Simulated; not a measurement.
# Al2GaN3: the band gap up the ladder of functionals

An exercise on one series of results from a longer session: the logs are not shown, and one member is left open.

Program: an electronic-structure code. PAW datasets, plane waves. These are computed values for a spin-unpolarised cell that may be hypothetical; none is a measurement.

**Starting point**

The cell was relaxed beforehand with r2SCAN.

The symmetry is P3m1 (No. 156, trigonal); a = 3.120 Å, c = 7.644 Å in the conventional setting, 10.74 Å³ an atom. Al has 4 N at 1.88–1.90 Å; Al has 4 N at 1.89–1.90 Å; Ga has 4 N at 1.93–1.96 Å; N has 4 Al at 1.89–1.90 Å; N has 3 Al at 1.90 Å and 1 Ga at 1.96 Å.

As a file:

Space group P3m1 (No. 156). a = 3.120 Å, b = 3.120 Å, c = 7.644 Å, α = 90.00°, β = 90.00°, γ = 120.00°
```
atom  site  symmetry       x       y       z
  Al    1a       3m.  0.0000  0.0000  0.9974
  Al    1c       3m.  0.6667  0.3333  0.6688
  Ga    1b       3m.  0.3333  0.6667  0.3338
   N    1c       3m.  0.6667  0.3333  0.9167
   N    1b       3m.  0.3333  0.6667  0.5897
   N    1a       3m.  0.0000  0.0000  0.2437
```

Set-up of the first run:

input.yaml reads:

```yaml
crystal:
  lattice:
    - [3.1202754163, 0.0, 0.0]
    - [-1.5601377082, 2.7022377773, 0.0]
    - [0.0, 0.0, 7.6444075454]
  atoms:
    - { symbol: Al, position: [0.0, 0.0, -0.0026167185] }
    - { symbol: Al, position: [0.6666666667, 0.3333333333, 0.6688199758] }
    - { symbol: Ga, position: [0.3333333333, 0.6666666667, 0.3337842883] }
    - { symbol: "N", position: [0.6666666667, 0.3333333333, 0.9166639002] }
    - { symbol: "N", position: [0.3333333333, 0.6666666667, 0.58969062] }
    - { symbol: "N", position: [0.0, 0.0, 0.2436579342] }
kpoints:
  mp_grid: { grid: [12, 12, 4] }
  band_path:
    path:
      - [[0.0, 0.0, 0.0], [0.5, 8.916899957364e-17, -5.509335820615e-18], [0.3333333333333, 0.3333333333333, -3.672890547077e-18], [0.0, 0.0, 0.0], [6.132792765624e-35, -4.787067150263e-35, 0.5], [0.5, 8.939847889728e-17, 0.5], [0.3333333333333, 0.3333333333333, 0.5], [6.132792765624e-35, -4.787067150263e-35, 0.5]]
      - [[0.5, 8.939847889728e-17, 0.5], [0.5, 8.916899957364e-17, -5.509335820615e-18]]
      - [[0.3333333333333, 0.3333333333333, 0.5], [0.3333333333333, 0.3333333333333, -3.672890547077e-18]]
    npoints: 10
hamiltonian:
  xc: pbe
scf:
  occupations: { method: fermi_dirac, width: 0.02 }
  n_extra_bands: 5
output:
  forces: true
  stress: true
  eigenvalues: true
```

Launch:

```bash
$ dft run input.yaml --threads 4 --pin off --max-ram 6451MiB --backend cpu --events-out ev --progress --plain --runs-dir out
```

Among the steps run: Band structure with PBE; r2SCAN; Single point with HSE06; Single point with PBE+SOC; PBE0.

One table of the session follows, with a row left open; its other results are not shown here.

```
  level  gap (eV)
    PBE      3.01
 r2SCAN      3.54
  HSE06      4.25
PBE+SOC         ?
   PBE0      4.98
```

Q: Estimate the row for PBE+SOC from the others.

The run gave: gap (eV): 3.00. In the column «gap (eV)» it is the lowest.

Meshes: PBE 12×12×4, r2SCAN 12×12×4, HSE06 6×6×2, PBE+SOC 12×12×4, PBE0 6×6×2

In words: The gap runs from 3.00 eV (PBE+SOC) to 4.98 eV (PBE0). PBE reaches 71 % of the HSE06 value, and r2SCAN 83 %. PBE0 lies 0.73 eV above HSE06, which differs from it by screening the long-range exchange. The levels disagree on whether the gap is direct.

Limits of these values: Warnings in the runs' records: stress scf threshold loose, stress exchange threshold loose.

Cost: 5 timed runs behind this (inputs of 6 atoms) took 5.7 to 42 s of wall time each (median 25 s), on 4 threads of Arm Neoverse V1. Among them: PBE band structure, 5.7 s; r2SCAN single point, 7.8 s; HSE06 single point, 40 s; PBE0 single point, 42 s. This isn't a like-for-like benchmark. The hosts were shared with other jobs. The program was a development build.
